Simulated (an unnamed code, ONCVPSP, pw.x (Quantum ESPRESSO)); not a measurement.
**From atom to crystal: ONCV potential for nickel**

Ni (Z = 28), optimised norm-conserving Vanderbilt (ONCV), made with ONCVPSP 4.0.1.1 (patched build) (LDA (Perdew-Wang 92), scalar-relativistic). Core [Ne], reference 3s2 3p6 3d8 4s2. Waves: 3s+4s: rc 1.10 bohr, ncon 4, nbas 9, qcut 12.3 1/bohr, 2 projectors; 3p: rc 1.20 bohr, ncon 5, nbas 8, qcut 9.6 1/bohr, 2 projectors, debl 3.3 Ha; 3d: rc 1.45 bohr, ncon 3, nbas 8, qcut 10.3 1/bohr, 1 projector; f scattering state at 0.06 Ha: rc 1.30 bohr, ncon 4, nbas 8, qcut 9.4 1/bohr, 1 projector. Local part: polynomial inside 0.80 bohr (lpopt 5, dvloc0 3 Ha). Core correction: none.

Crystal test: bcc Ni in pw.x 7.5, no spin, 17³ k-points, Fermi–Dirac smearing 0.01 Ry, cutoffs 140/560 Ry. The reference is all-electron LAPW (unnamed code) with the same functional, mesh and smearing; V0 and B0 come from Birch–Murnaghan fits to the pressures at five volumes. Errors are pseudo minus all-electron; Δ is the rms difference of the E(V) curves that follow from these fits, minima aligned, over ±6 % about the mean V0. Mesh and smearing are coarse, so the numbers serve the comparison and aren't converged zero-temperature values; the lattice is a test structure that the element need not adopt. Spin polarisation and strong correlation are left out, which matters for this element.

```
V (Å³/atom)  P all-electron (GPa)  P pseudo (GPa)
      9.604                 13.70           15.19
      9.856                  6.05            7.39
     10.109                 -0.57            0.67
     10.362                 -6.28           -5.15
     10.614                -11.20          -10.16
```

All-electron: a0 = 2.722 Å (V0 = 10.09 Å³/atom), B0 = 248.2 GPa.

Pseudopotential: mean pressure error (GPa): +1.25; a0 (Å): 2.727; a0 error (%): +0.17; B0 error (%): -0.7; Δ (meV/atom): 2.7.

Q: At the middle volume, how do free energy and pressure move when the wave cutoff is lowered (ecutrho kept at four times it)?

A:

```tsv
cutoff (Ry)	shift of F (meV/atom)	shift of P (GPa)
63	+12647.2	-1019.11
84	+733.5	-95.30
112	+20.5	-2.44
```

The run at the middle volume (165 k-points, 8 iterations) took about 2.1 min on one core of a shared host (Neoverse-N1, 64 threads, 124 GiB, load 49).
